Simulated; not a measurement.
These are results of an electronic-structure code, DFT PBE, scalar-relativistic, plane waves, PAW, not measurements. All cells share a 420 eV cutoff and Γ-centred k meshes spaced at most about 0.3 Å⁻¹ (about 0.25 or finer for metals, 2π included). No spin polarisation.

Temperature and zero-point effects are left out.

Two forms of Al5BSb6 were relaxed alike.

1.

```cif
data_structure
_symmetry_space_group_name_H-M 'P3m1'
_symmetry_Int_Tables_number 156
_cell_length_a 4.2970
_cell_length_b 4.2970
_cell_length_c 21.2045
_cell_angle_alpha 90.000
_cell_angle_beta 90.000
_cell_angle_gamma 120.000
_cell_volume 339.07
loop_
_atom_site_label
_atom_site_type_symbol
_atom_site_symmetry_multiplicity
_atom_site_Wyckoff_symbol
_atom_site_fract_x
_atom_site_fract_y
_atom_site_fract_z
_atom_site_occupancy
Al1 Al 1 b 0.33333 0.66667 0.95821 1
Al2 Al 1 c 0.66667 0.33333 0.78657 1
Al3 Al 1 a 0.00000 0.00000 0.61495 1
Al4 Al 1 c 0.66667 0.33333 0.30152 1
Al5 Al 1 a 0.00000 0.00000 0.12986 1
B1 B 1 b 0.33333 0.66667 0.45519 1
Sb1 Sb 1 a 0.00000 0.00000 0.00316 1
Sb2 Sb 1 b 0.33333 0.66667 0.83150 1
Sb3 Sb 1 c 0.66667 0.33333 0.65984 1
Sb4 Sb 1 a 0.00000 0.00000 0.48761 1
Sb5 Sb 1 b 0.33333 0.66667 0.34676 1
Sb6 Sb 1 c 0.66667 0.33333 0.17483 1
```

2.

```cif
data_structure
_symmetry_space_group_name_H-M 'P-4m2'
_symmetry_Int_Tables_number 115
_cell_length_a 4.2735
_cell_length_b 4.2735
_cell_length_c 18.4420
_cell_angle_alpha 90.000
_cell_angle_beta 90.000
_cell_angle_gamma 90.000
_cell_volume 336.80
loop_
_atom_site_label
_atom_site_type_symbol
_atom_site_symmetry_multiplicity
_atom_site_Wyckoff_symbol
_atom_site_fract_x
_atom_site_fract_y
_atom_site_fract_z
_atom_site_occupancy
Al1 Al 2 e 0.00000 0.00000 0.82674 1
Al2 Al 1 b 0.50000 0.50000 0.00000 1
Al3 Al 2 f 0.50000 0.50000 0.34632 1
B1 B 1 d 0.00000 0.00000 0.50000 1
Sb1 Sb 2 g 0.50000 0.00000 0.91336 1
Sb2 Sb 2 g 0.50000 0.00000 0.25989 1
Sb3 Sb 2 g 0.00000 0.50000 0.43362 1
```

Question: Which is lower in energy, and by how much?

Answer: Cell 2 is lower, by 7 meV/atom. Cell 1 has Al and B ordered on zinc blende sites, space group P3m1 (No. 156), 28.3 Å³/atom and no gap on its mesh; cell 2 has Al and B ordered on zinc blende sites, space group P-4m2 (No. 115), 28.1 Å³/atom and a gap of 0.27 eV. Counting Sb atoms around Al and B (those within 1.25 times the shortest such distance or 1.15 times the sum of covalent radii; a plus sign parts nearer from farther groups), cell 1 has Al 4, B 1+3 and cell 2 has Al 4, B 4. Both come from invented guesses. The lowest form computed isn't among them: it has Al and B ordered on wurtzite sites, space group P31m (No. 157), 27.9 Å³/atom and lies 33 meV/atom below the best shown.

The k mesh leaves some 4 meV/atom of noise in the energy of each metallic cell. These runs have no spin–orbit coupling, which can matter for Sb. Kohn–Sham gaps at this level usually fall short of measured ones. The missing spin–orbit coupling can work the other way here. Cells relaxed within their symmetry can be saddle points. Some types were kept out of the candidates beforehand, so the set may lack a known form.
